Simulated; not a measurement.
# Electric field gradients in Ti2O3 at a changed volume

The cell is a structure deposited in the COD, relaxed with PBE at fixed cell and then changed (volume scaled by 0.94, ions relaxed).

```yaml
crystal:
  lattice:
    - [2.52195, 1.45605, 4.45450]
    - [-2.52195, 1.45605, 4.45450]
    - [0.00000, -2.91209, 4.45450]
  atoms:
    - { symbol: Ti, position: [0.84652, 0.84652, 0.84652] }
    - { symbol: Ti, position: [0.65348, 0.65348, 0.65348] }
    - { symbol: Ti, position: [0.15348, 0.15348, 0.15348] }
    - { symbol: Ti, position: [0.34652, 0.34652, 0.34652] }
    - { symbol: O, position: [0.06457, 0.43543, 0.75000] }
    - { symbol: O, position: [0.75000, 0.06457, 0.43543] }
    - { symbol: O, position: [0.43543, 0.75000, 0.06457] }
    - { symbol: O, position: [0.93543, 0.56457, 0.25000] }
    - { symbol: O, position: [0.25000, 0.93543, 0.56457] }
    - { symbol: O, position: [0.56457, 0.25000, 0.93543] }
```

Sites (sets of like atoms) are named by element and the number of their first atom in this list.

Method: Kohn–Sham DFT, PBE, plane waves and PAW, scalar-relativistic, collinear spin, 420 eV cutoff, Γ-centred 9×9×9 k-points, Fermi–Dirac smearing 0.05 eV. Start moments as typed (μB): 1 on each Ti, none on the rest.

V_zz is the principal component of the electric field gradient with the largest magnitude, η = (V_xx − V_yy)/V_zz and C_Q = eQV_zz/h. Directions are in the Cartesian axes of the cell vectors above, for the atom listed; none is given where the gradient is under 0.02 or η is above 0.95.

Question: Give the quadrupolar parameters of the distinct sites.

Answer: 

```tsv
site	first atom	first shell	V_zz (10²¹ V/m²)	η	direction of V_zz (x, y, z)
Ti	1	6 O at 1.97–2.04 Å	-1.54	0.00	0.00 0.00 1.00
O	5	4 Ti at 1.97–2.04 Å	-2.51	0.14	0.00 0.78 0.62
```

An axis of threefold or higher order runs through Ti, so V_zz lies along it and η is zero.

The run finds no gap above 0.1 eV (a metal, or nearly one), so the gradients can move by 10 % or more with the k-mesh. Semilocal functionals can leave a metal where correlation in the d or f shell opens a gap in the real compound, and that would change the values at and beside Ti. At this changed cell the PBE pressure is 17 GPa. The start moments die out, and the run ends without spin.

The relaxation (4 steps) took 57 s of wall time (3.5 min of CPU time) and 1.1 GiB at its peak, on 4 threads of Intel Xeon Platinum 8259CL CPU @ 2.50GHz (Skylake/Cascade Lake) (x86_64; 16 cores open to the job, memory cap 8.0 GiB, no GPU), a shared host with a load of 0.4 a core.
